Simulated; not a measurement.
This input for GdN in the wurtzite structure was spoiled on purpose:

```yaml
crystal:
  lattice:
    - [2.8438615, 0.0, 0.0]
    - [-1.42193075, 2.46285631, 0.0]
    - [0.0, 0.0, 3.54611419]
  atoms:
    - { symbol: Gd, position: [0.6666666666667, 0.3333333333333, 0.049779617], spin: 7.0 }
    - { symbol: Gd, position: [0.3333333333333, 0.6666666666667, 0.549779617], spin: 7.0 }
    - { symbol: "N", position: [0.6666666666667, 0.3333333333333, 0.575420383] }
    - { symbol: "N", position: [0.3333333333333, 0.6666666666667, 0.075420383] }
basis:
  ecutwfc: 420
  ecutrho_ratio: 4
kpoints:
  mp_grid: { grid: [10, 10, 8] }
hamiltonian:
  xc: pbe
scf:
  occupations: { method: gaussian, width: 0.05 }
  max_iter: 80
output:
  forces: true
  stress: true
magnetization:
  spin_polarized: true
```

Launched as:
```sh
dft run input.yaml --threads 2 --pin off --max-ram 2662MiB --backend cpu --events-out ev --progress --plain --runs-dir out
```

What the program printed:

```
SCF iter   1: F=—  HF=-19401.083352 eV  |F-HF|=—  |Δ(HF+E_count)|=         —  Δρ=5.22e-1 (↑5.22e-1 ↓1.81e-1)  dr2=5.84e1  dr2_m=1.57e1  M=9.313 μB ∫|m|=9.460 μB  β_m=0.30  ethr=3.10e-3  ⟨swp⟩=7.0  Hψ=25809  notcnv=0  defer=1
Mixer restart at iter 1: flushing history
SCF iter   2: F=—  HF=-19379.768566 eV  |F-HF|=—  |Δ(HF+E_count)|=    2.13e1  Δρ=1.05e-1 (↑8.85e-2 ↓1.05e-1)  dr2=6.02e0  dr2_m=7.56e-2  M=12.009 μB ∫|m|=12.269 μB  β_m=0.31  ethr=3.10e-3  ⟨swp⟩=6.5  Hψ=19862  notcnv=0  defer=441
SCF iter   3: F=—  HF=-19377.646064 eV  |F-HF|=—  |Δ(HF+E_count)|=    2.12e0  Δρ=4.25e-2 (↑2.88e-2 ↓4.25e-2)  dr2=2.74e-1  dr2_m=1.07e-1  M=12.154 μB ∫|m|=12.464 μB  β_m=0.42  ethr=3.10e-3  ⟨swp⟩=4.2  Hψ=12246  notcnv=0  defer=406
SCF iter   4: F=—  HF=-19378.284090 eV  |F-HF|=—  |Δ(HF+E_count)|=         —  Δρ=2.69e-2 (↑2.69e-2 ↓1.17e-2)  dr2=1.73e-1  dr2_m=4.45e-2  M=11.987 μB ∫|m|=12.368 μB  β_m=0.42  ethr=5.96e-4  ⟨swp⟩=5.8  Hψ=16760  notcnv=0  defer=407
Mixer restart at iter 4: flushing history
SCF iter   5: F=—  HF=-19380.102109 eV  |F-HF|=—  |Δ(HF+E_count)|=    1.82e0  Δρ=1.21e-2 (↑1.15e-2 ↓1.21e-2)  dr2=2.42e-2  dr2_m=2.25e-2  M=11.796 μB ∫|m|=12.177 μB  β_m=0.39  ethr=3.75e-4  ⟨swp⟩=5.7  Hψ=16244  notcnv=0  defer=411
SCF iter   6: F=—  HF=-19381.109258 eV  |F-HF|=—  |Δ(HF+E_count)|=    1.01e0  Δρ=1.32e-2 (↑7.38e-3 ↓1.32e-2)  dr2=4.24e-2  dr2_m=7.21e-3  M=11.805 μB ∫|m|=12.190 μB  β_m=0.70  ethr=5.26e-5  ⟨swp⟩=3.0  Hψ=11642  notcnv=0  defer=414
...
SCF iter  16: F=—  HF=-19384.319463 eV  |F-HF|=—  |Δ(HF+E_count)|=   2.03e-4  Δρ=5.57e-5 (↑5.57e-5 ↓5.06e-5)  dr2=1.36e-7  dr2_m=5.36e-7  M=10.692 μB ∫|m|=11.072 μB  β_m=0.86  ethr=4.25e-8  ⟨swp⟩=3.4  Hψ=10612  notcnv=0  defer=416
SCF iter  17: F=—  HF=-19384.319467 eV  |F-HF|=—  |Δ(HF+E_count)|=   3.47e-6  Δρ=1.99e-5 (↑1.07e-5 ↓1.99e-5)  dr2=6.19e-8  dr2_m=3.80e-8  M=10.689 μB ∫|m|=11.070 μB  β_m=0.81  ethr=2.95e-10  ⟨swp⟩=4.2  Hψ=12927  notcnv=0  defer=416
SCF iter  18: F=—  HF=-19384.319467 eV  |F-HF|=—  |Δ(HF+E_count)|=   2.58e-7  Δρ=5.13e-6 (↑2.66e-6 ↓5.13e-6)  dr2=5.19e-9  dr2_m=2.03e-9  M=10.689 μB ∫|m|=11.070 μB  β_m=0.75  ethr=1.35e-10  ⟨swp⟩=2.8  Hψ=9572  notcnv=0  defer=416
SCF iter  19: F=-19384.319467 eV  HF=-19384.319467 eV  |F-HF|=2.17e-9  |Δ(HF+E_count)|=   1.87e-8  Δρ=2.62e-6 (↑1.37e-6 ↓2.62e-6)  dr2=2.24e-9  dr2_m=2.40e-10  M=10.689 μB ∫|m|=11.070 μB  ethr=1.13e-11  ⟨swp⟩=3.5  Hψ=21151  notcnv=0
```

```
SCF 1 converged in 19 iterations: F = -19384.319467 eV  dr2 = 2.24e-9
SCF converged after 19 iterations
Magnetization: 10.6893 μB (28.3447 up, 17.6553 down)
Absolute magnetization: 11.0707 μB (∫|ρ↑−ρ↓|, with the PAW one-centre terms)
Per-site moments (μB) at R_I (Å): [(4.80073, 0.67832), (4.80073, 0.67832), (-0.08635, 0.67832), (-0.08635, 0.67832)]
Free energy (F): -19384.319467 eV
E sigma→0 (E₀):  -19384.317483 eV
Entropy (-TS):   -0.003967 eV (-0.992 meV/atom)
Fermi energy:    39.820537 eV
--- Forces (eV/Å), atoms counted from 1 ---
  atom   1  Gd     0.00000000     0.00000000     3.81220921
  atom   2  Gd     0.00000000     0.00000000     3.81220921
  atom   3  N      0.00000000     0.00000000    -3.81221446
  atom   4  N      0.00000000     0.00000000    -3.81221446
--- Stress (GPa, compression-positive) ---
      734.187790       0.000000       0.000000
        0.000000     734.187790       0.000000
        0.000000       0.000000     821.187528
  P = ⅓ Tr σ = 763.1877 GPa (7631.877 kbar)
```

Question: What is wrong with it?

Answer: A lattice far too small. Against the sound input: crystal.lattice: [[2.8438615, 0.0, 0.0], [-1.42193075, 2.46285631, 0.0], [0.0, 0.0, 3.54611419]] (the cap on iterations is only a precaution).

The run converged all the same; its pressure of 763 GPa shows the fault against the sound run's. Its energy lies 13521 meV/atom from the sound one. Cost: 21 s on 2 threads of Arm Neoverse V2, with other jobs on the host, peak memory 0.47 GiB. The run before the change (PBE, 420 eV, 10×10×8 mesh) gave:

```tsv
run	P (GPa)	gap on the mesh (eV)	cell moment (μB)	largest force component (eV/Å)
sound	0.0	0.65	14.00	0.001
spoiled	763.2	metal	10.69	3.812
```

The two runs also differ in their start: the sound one had the moments 7.50, 7.50, 0.00, 0.00 μB typed, and went on from the state of an earlier run.

This is a trial structure; measured cells of the compound in the Crystallography Open Database are in space group Fm-3m (rock salt).

Of that run: Semilocal functionals without a U place occupied f levels too high and empty ones too low, so gaps that touch them come out too small. The run wasn't fully tested for a lower electronic state. The moments were started parallel, and the real magnetic order may be another.
